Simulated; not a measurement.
Energy ranking of ZrMoSe₄ structures

Method: DFT PBE, scalar-relativistic, plane waves, PAW. All cells share a 420 eV cutoff and Γ-centred k meshes spaced at most about 0.3 Å⁻¹ (about 0.25 or finer for metals, 2π included). Spin is collinear in cells that carry moments; the others ran without spin or lost their moments.

The zero of energy is the elements' standard structures at the same level; no fitted shifts are applied.

Temperature and zero-point effects are left out. The comparison covers the computed candidates alone. No dispersion correction is applied, so the spacing and binding between layers, chains or molecules are poorly described (P4/mmm), and this can change margins and order among such cells. The reference form of Se is held partly by dispersion forces, which this level lacks. Another magnetic order may lie lower.

Invented guesses were relaxed alike, and ends that match in structure, energy and magnetic state were merged. ΔE counts from the first row. Coordination counts Se atoms around Mo and Zr (those within 1.25 times the shortest such distance or 1.15 times the sum of covalent radii; the shortest distance is added where it is long for a bond). The ends were matched against large subsets of the Crystallography Open Database and the Materials Project, so a missing match doesn't prove that a structure is unreported.

```
#           reached from  type and space group  atoms  Å³/atom             coordination  ΔE (meV/atom)  gap on mesh (eV)                                             moments  in databases
1  MnFeSi4 type (P4/mmm)      P4/mmm (No. 123)      6     25.1               Zr 8, Mo 8              0              0.00                                                none      no match
2     CsBH4 type (F-43m)       F-43m (No. 216)      6     38.9   Zr 12 from 4.0 Å, Mo 4           1269              0.00                                    parallel, 2.0 μB      no match
3   CeCdNi4 type (F-43m)       F-43m (No. 216)      6     20.1  Zr 12, Mo 12 from 3.3 Å           1480              0.00  parallel, 2.1 μB, with smaller opposite ones on Zr      no match
```

The lowest: Space group P4/mmm (No. 123), tetragonal, a = 3.184 Å, c = 14.832 Å. Zr has 8 Se at 2.81 Å and 4 Zr at 3.18 Å; Mo is surrounded by 8 Se at 2.72 Å and 4 Mo at 3.18 Å; Se on its first site has 4 Zr at 2.81 Å, 4 Se at 3.18 Å and 1 Se at 3.38 Å; around Se on its second site lie 4 Mo at 2.72 Å and 5 Se at 3.04–3.18 Å. Its energy over the elements is −0.64 eV/atom. It lies below the elements, which doesn't yet make it stable against other compounds or structures. An observed structure of this formula, if there is one, may be missing.

```
Zr Mo Se
1.0
     3.18402    0.00000    0.00000
     0.00000    3.18402    0.00000
     0.00000    0.00000   14.83179
Zr Mo Se
1 1 4
Direct
  0.00000 0.00000 0.50000
  0.00000 0.00000 0.00000
  0.50000 0.50000 0.38609
  0.50000 0.50000 0.89736
  0.50000 0.50000 0.10265
  0.50000 0.50000 0.61391
```

The second: Space group F-43m (No. 216), cubic, a = 9.775 Å. Around Zr lie 12 Se at 4.02 Å; Se has 1 Mo at 2.31 Å, 3 Se at 3.13 Å, 3 Se at 3.78 Å and 3 Zr at 4.02 Å; Mo is surrounded by 4 Se at 2.31 Å. Counting Se atoms around Mo and Zr, the first has Zr 8, Mo 8 and the second has Zr 12 from 4.0 Å, Mo 4. Cells relaxed within their symmetry can be saddle points. Some structure types and database cells were kept out of the candidates from the start, so a known form may be missing.
